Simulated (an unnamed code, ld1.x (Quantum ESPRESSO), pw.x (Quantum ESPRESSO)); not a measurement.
# Equation-of-state test of one RRKJ potential (cobalt)

Co, norm-conserving RRKJ (Kleinman–Bylander form), made with ld1.x (Quantum ESPRESSO) 7.5 (PBE, scalar-relativistic). Core [Ar], reference 3d7 4s2 4p0. Waves: 4p (bound, empty): rc 3.00 bohr; 3d (bound): rc 1.60 bohr; 4s (bound): rc 2.25 bohr. Local part: the s channel. Core correction: Bessel-smoothed model core inside 1.15 bohr.

Crystal test: diamond Co in pw.x 7.5, no spin, 9³ k-points, Fermi–Dirac smearing 0.01 Ry, cutoffs 120/480 Ry. The reference is all-electron LAPW (unnamed code) with the same functional, mesh and smearing; V0 and B0 come from Birch–Murnaghan fits to the pressures at five volumes. Errors are pseudo minus all-electron; Δ is the rms difference of the E(V) curves that follow from these fits, minima aligned, over ±6 % about the mean V0. Mesh and smearing are coarse, so the numbers serve the comparison and aren't converged zero-temperature values; the lattice is a test structure that the element need not adopt. Spin polarisation and strong correlation are left out, which matters for this element.

All-electron: a0 = 4.931 Å (V0 = 14.98 Å³/atom), B0 = 127.9 GPa.

Problem. How far does the potential miss the all-electron equation of state?

Solution. mean pressure error (GPa): +6.87. The pressure does not cross zero within the volumes sampled, so no fit is given. The largest radius (3.00 bohr) exceeds half the bond length (2.02 bohr), so the spheres overlap, which is one possible source of error among others. This is a poor potential for the solid.

| V (Å³/atom) | P all-electron (GPa) | P pseudo (GPa) |
| --- | --- | --- |
| 14.201 | 7.80 | 16.06 |
| 14.574 | 3.79 | 11.29 |
| 14.948 | 0.32 | 7.12 |
| 15.322 | -2.70 | 3.49 |
| 15.695 | -5.32 | 0.32 |

Problem. At the middle volume, how do free energy and pressure move when the wave cutoff is lowered (ecutrho kept at four times it)?

Solution.

```json
{"cutoff (Ry)": "54", "shift of F (meV/atom)": "+3153.3", "shift of P (GPa)": "-262.33"}
{"cutoff (Ry)": "72", "shift of F (meV/atom)": "+71.0", "shift of P (GPa)": "-0.99"}
{"cutoff (Ry)": "96", "shift of F (meV/atom)": "+11.5", "shift of P (GPa)": "-1.36"}
```

Input at the middle volume:

```
&control
  calculation='scf', prefix='x', pseudo_dir='./', outdir='./tmp', tstress=.true., disk_io='low'
/
&system
  ibrav=0, nat=2, ntyp=1, ecutwfc=120, ecutrho=480, nbnd=17,
  occupations='smearing', smearing='fd', degauss=0.01
/
&electrons
  conv_thr=1e-09, mixing_beta=0.4, electron_maxstep=70
/
ATOMIC_SPECIES
Co 1.0 Co.UPF
CELL_PARAMETERS angstrom
  0.00000000 2.46335893 2.46335893
  2.46335893 0.00000000 2.46335893
  2.46335893 2.46335893 0.00000000
ATOMIC_POSITIONS crystal
Co 0.0000 0.0000 0.0000
Co 0.2500 0.2500 0.2500
K_POINTS automatic
9 9 9 0 0 0
```

```bash
pw.x < Co.scf.in > Co.scf.out
```

Lines of the output:

```
Message from routine setup:
     using ibrav=0 with symmetry is DISCOURAGED, use correct ibrav instead
     lattice parameter (alat)  =       6.5833  a.u.
     unit-cell volume          =     201.7482 (a.u.)^3
     number of electrons       =        18.00
     number of Kohn-Sham states=           17
     kinetic-energy cutoff     =     120.0000  Ry
     charge density cutoff     =     480.0000  Ry
     scf convergence threshold =      1.0E-09
     Exchange-correlation= PBE
     number of k points=    35  Fermi-Dirac smearing, width (Ry)=  0.0100
     iteration #  1     ecut=   120.00 Ry     beta= 0.40
     total energy              =    -148.15360495 Ry
     estimated scf accuracy    <       0.12707259 Ry
     iteration #  2     ecut=   120.00 Ry     beta= 0.40
     total energy              =    -148.18293027 Ry
     estimated scf accuracy    <       0.03469588 Ry
     iteration #  3     ecut=   120.00 Ry     beta= 0.40
     total energy              =    -148.18719658 Ry
     estimated scf accuracy    <       0.00310979 Ry
     iteration #  4     ecut=   120.00 Ry     beta= 0.40
     total energy              =    -148.18736035 Ry
     estimated scf accuracy    <       0.00004037 Ry
     iteration #  5     ecut=   120.00 Ry     beta= 0.40
     total energy              =    -148.18737404 Ry
     estimated scf accuracy    <       0.00000191 Ry
     iteration #  6     ecut=   120.00 Ry     beta= 0.40
     total energy              =    -148.18737370 Ry
     estimated scf accuracy    <       0.00000269 Ry
     iteration #  7     ecut=   120.00 Ry     beta= 0.40
     total energy              =    -148.18737420 Ry
     estimated scf accuracy    <       0.00000003 Ry
     iteration #  8     ecut=   120.00 Ry     beta= 0.40
     the Fermi energy is     9.5459 ev
!    total energy              =    -148.18737421 Ry
     estimated scf accuracy    <          8.8E-10 Ry
     smearing contrib. (-TS)   =      -0.01759108 Ry
     The total energy is F=E-TS. E is the sum of the following terms:
     one-electron contribution =     -19.00136152 Ry
     hartree contribution      =      31.10590069 Ry
     xc contribution           =     -66.54204920 Ry
     ewald contribution        =     -93.73227309 Ry
     convergence has been achieved in   8 iterations
          total   stress  (Ry/bohr**3)                   (kbar)     P=       71.22
```

The run at the middle volume (35 k-points, 8 iterations) took about 37 s on one core of a shared host (Neoverse-V1, 32 threads, 247 GiB, load 28).
